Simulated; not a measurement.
**Is this Zn4SeS3 stable against decomposition?**

These are results of DFT PBE, scalar-relativistic, plane waves, PAW, not measurements. All cells share a 420 eV cutoff and Γ-centred k meshes spaced at most about 0.3 Å⁻¹ (2π included). No spin polarisation.

Formation energies are uncorrected and refer to the elements' standard structures at the same level.

These are static total energies at zero pressure. The reference forms of S and Se are held partly by dispersion forces, which this level lacks.

The competitors are the elements and 6 reference phases of this chemical system (from databases or known types: Zn2SeS, ZnS, ZnS2, ZnS3, ZnSe, ZnSe2), relaxed at the same level; other known phases may be missing.

The candidate was reached from: Se and S ordered on zinc blende sites.

```cif
data_structure
_symmetry_space_group_name_H-M 'P-4m2'
_symmetry_Int_Tables_number 115
_cell_length_a 3.9006
_cell_length_b 3.9006
_cell_length_c 11.0276
_cell_angle_alpha 90.000
_cell_angle_beta 90.000
_cell_angle_gamma 90.000
_cell_volume 167.78
loop_
_atom_site_label
_atom_site_type_symbol
_atom_site_symmetry_multiplicity
_atom_site_Wyckoff_symbol
_atom_site_fract_x
_atom_site_fract_y
_atom_site_fract_z
_atom_site_occupancy
Zn1 Zn 2 g 0.50000 0.00000 0.87852 1
Zn2 Zn 2 g 0.50000 0.00000 0.36487 1
Se1 Se 1 d 0.00000 0.00000 0.50000 1
S1 S 1 a 0.00000 0.00000 0.00000 1
S2 S 2 f 0.50000 0.50000 0.24318 1
```

Question: Into what would it decompose?

Answer: Its formation energy is -0.788 eV/atom. The lowest competing mixture at this composition is this:

```tsv
phase	space group	source	share of atoms	ΔE_f (eV/atom)
ZnS	F-43m (No. 216)	COD	0.7500	-0.822
ZnSe	F-43m (No. 216)	Materials Project	0.2500	-0.713
```

The mixture lies at -0.795 eV/atom, and the candidate lies 7 meV/atom above it. The candidate matches no cell in the subsets of the Crystallography Open Database and the Materials Project at hand. Such a margin is small enough for a metastable phase. Checks: phonons real on a 2×2×1 q mesh, imaginary between its points (to 16i cm⁻¹, which can come from the interpolation).
